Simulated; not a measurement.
# Which arrangement of a defect in rocksalt LiCl is lowest?

Calculated with an electronic-structure code (density functional theory, PAW, plane waves); no spin–orbit coupling unless a column names it. Supercell Cl32Li32, charge 0, a = 10.133 Å, b = 10.133 Å, c = 10.133 Å, α = 90.00°, β = 90.00°, γ = 90.00°, the single k point (¼, ¼, ¼) without its symmetry partners. All starts hold the same atoms, so total energies compare directly. Each was relaxed with PBEsol in a fixed cell; other functionals are single points on PBEsol atoms.

Starts (places in fractions of the cell):
- start 1: Li started on a Cl site and Cl started on a Li site, 2.53 Å apart on the ideal sites at (0.250, 0.500, 0.500; 0.000, 0.500, 0.500)
- start 2: Li started on a Cl site and Cl started on a Li site, 7.60 Å apart on the ideal sites at (0.250, 0.500, 0.500; 0.000, 0.000, 0.000)
- start 3: Li started on a Cl site and Cl started on a Li site, 4.39 Å apart on the ideal sites at (0.250, 0.500, 0.500; 0.000, 0.250, 0.250)

Which start is likely to end lowest, and by about how much?

PBEsol: start 1, by 2.36 eV over the next; r²SCAN: start 1, by 2.86 eV over the next; HSE06: start 1, by 2.59 eV over the next.

```tsv
start	PBEsol energy above the lowest (eV)	r²SCAN energy above the lowest (eV)	HSE06 energy above the lowest (eV)	moment (μB; PBEsol, HSE06)	nearest atoms at the end (Å)
start 1	0.00	0.00	0.00	0 (no spin)	Cl 2.14, Cl 2.19, Li 2.34, Cl 2.41
start 2	4.30	4.87	4.56	0 (no spin)	Cl 2.15, Cl 2.18, Cl 2.18, Li 2.60
start 3	2.36	2.86	2.59	0 (no spin)	Cl 2.26, Cl 2.48, Cl 2.48, Cl 2.48
```

The functionals agree on the lowest. By HSE06 the Boltzmann weight of the second against the lowest is about 9e-14 at 1000 K, before site counts and vibrations. These cells hold the atoms of the perfect crystal, which lies lower still; ends that have partly healed gain by that. In start 1, start 2, start 3 an atom moved over 1.2 Å, so the end is another structure than the start's name says.

Nearest atoms count from the first placed atom, else from the first vacant site. Each end is a point of small forces, not tested as a minimum, and a lower structure may exist that no start reached.

Wall-clock times with 64 atoms in the input: r2SCAN single point (3 runs), 35 to 37 s each; PBEsol relaxation (3 runs), 1.9 to 3 min each; HSE06 single point (3 runs), 3 to 3.1 min each. They ran on 7 threads of Arm Neoverse V2. Launch command: `dft run in.yaml --threads 7 --pin off --max-ram 13300MiB --runs-dir r --events-out ev --progress --plain`. The times give a sense of scale, and aren't a controlled comparison. The hosts were shared with other jobs. The program was a development build.
